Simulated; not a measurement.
## Structure relaxation of P2O

All numbers below come from an electronic-structure code, DFT PBE, scalar-relativistic, plane waves, PAW.

P2O was placed on the anti-CaCl2 structure type (Pnnm, No. 58), with O in place of Ca, P in place of Cl, at a guessed volume.

Input of the last, converged step (default PAW datasets):

```yaml
crystal:
  lattice:
    - [3.4783050817, 0.0, 0.0]
    - [0.0, 6.9958226093, 0.0]
    - [0.0, 0.0, 3.4763577147]
  atoms:
    - { symbol: P, position: [0.4999912115, 0.7344670671, 0.5] }
    - { symbol: P, position: [0.9999912115, 0.7655329329, 0.0] }
    - { symbol: P, position: [0.5000087885, 0.2655329329, 0.5] }
    - { symbol: P, position: [8.7885e-06, 0.2344670671, 0.0] }
    - { symbol: O, position: [0.5, 0.5, 0.5] }
    - { symbol: O, position: [0.0, 0.0, 0.0] }
basis:
  ecutwfc: 420
kpoints:
  mp_grid: { grid: [12, 6, 12] }
hamiltonian:
  xc: pbe
scf:
  occupations: { method: gaussian, width: 0.1 }
output:
  forces: true
  stress: true
  eigenvalues: true
relax:
  adjacent_minimum: "off"
  f_tol: 0.01
  max_steps: 80
  cell: { stress_tol: 0.05 }
```

Launched as:

```bash
dft run input.yaml --threads 1 --pin off --max-ram 2560MiB --backend cpu --events-out ev --progress --plain --runs-dir out
```

The run took 35 s on 1 thread of Intel(R) Xeon(R) 6975P-C (Granite Rapids), on a shared host, peak memory 0.58 GiB.

End of the output:

```
SCF converged after 6 iterations
Free energy (F): -4155.594117 eV
Harris-Foulkes:  -4155.594117 eV  (|F-HF|=9.09e-13)
Internal energy: -4155.585140 eV  (E = F + TS)
E sigma→0 (E₀):  -4155.589629 eV
Entropy (-TS):   -0.008976 eV (-1.496 meV/atom)
Fermi energy:    8.797327 eV
--- Per-component energies (eV) ---
  E_band       = -2.558783
  E_kinetic    = 639.384407
  E_local      = -1096.312478  (includes V_loc(G=0)·N_el)
  E_nonlocal   = 228.330788
  E_hartree    = 380.055725
  E_xc         = -393.260478
  E_vxc        = -431.424489  (∫ρ·V_xc dr)
  E_paw        = -2594.194167  (= ΣΔE_a)
  E_vpaw       = -102.653539  (= ΣTr[D̂ρ^β])
  E_aug_tail   = 0.005116  (compensation charges beyond the density's cutoff)
  E_ewald      = -1319.594052
  E_smearing   = -0.008976  (= −TS)
  E_closure    =  0.000000  (closes the sum)
  Σ components = -4155.594117   (vs F -4155.594117, Δ=0.00e0)
--- Forces (eV/Å), atoms counted from 1 ---
  atom   1  P      0.00000000     0.00301261     0.00000000
  atom   2  P      0.00000000    -0.00301261     0.00000000
  atom   3  P      0.00000000    -0.00301261     0.00000000
  atom   4  P      0.00000000     0.00301261     0.00000000
  atom   5  O      0.00000000     0.00000000     0.00000000
  atom   6  O      0.00000000     0.00000000     0.00000000
  max |Σ_I F_I| component: 1.21e-17 eV/Å
--- Stress (GPa, compression-positive) ---
       -0.015112       0.000000       0.000000
        0.000000       0.046054       0.000000
        0.000000       0.000000       0.030917
  P = ⅓ Tr σ = 0.0206 GPa (0.206 kbar)
--- Relaxed structure (1 steps of the walk, 1 accepted, 1 SCFs on fresh bases) ---
  F+E_penalty+E_count = -4155.59411667 eV   max|allowed force component| = 3.013e-3 eV/Å   (the final SCF, on the basis selected at the relaxed cell)
  cell:  # Å, volume = 84.5923 Å³
    - [3.478305, 0.0, 0.0]
    - [0.0, 6.995823, 0.0]
    - [0.0, 0.0, 3.476358]
  atoms:
    - { symbol: P, position: [0.5, 0.734467, 0.500000] }
    - { symbol: P, position: [1.0, 0.765533, 0.0] }
    - { symbol: P, position: [0.5, 0.265533, 0.500000] }
    - { symbol: P, position: [0.000000, 0.234467, 0.0] }
    - { symbol: O, position: [0.5, 0.5, 0.500000] }
    - { symbol: O, position: [0.0, 0.0, 0.0] }
```

Total energies depend on the potentials used, so only differences within one code and one set of settings carry meaning.

The result has space group I4/mmm (No. 139). P has 1 O at 1.64 Å; O is coordinated by 2 P at 1.64 Å.

Against the elements it lies at -0.49 eV/atom. Formation energies are uncorrected and refer to the elements' standard structures at the same level (O₂ as a molecule).

For metals, differences of a few meV/atom aren't resolved.

A later test with randomly moved atoms lowered the energy by 27 meV/atom on a coarse mesh, so it isn't stable against such moves and is likely a saddle point held by symmetry.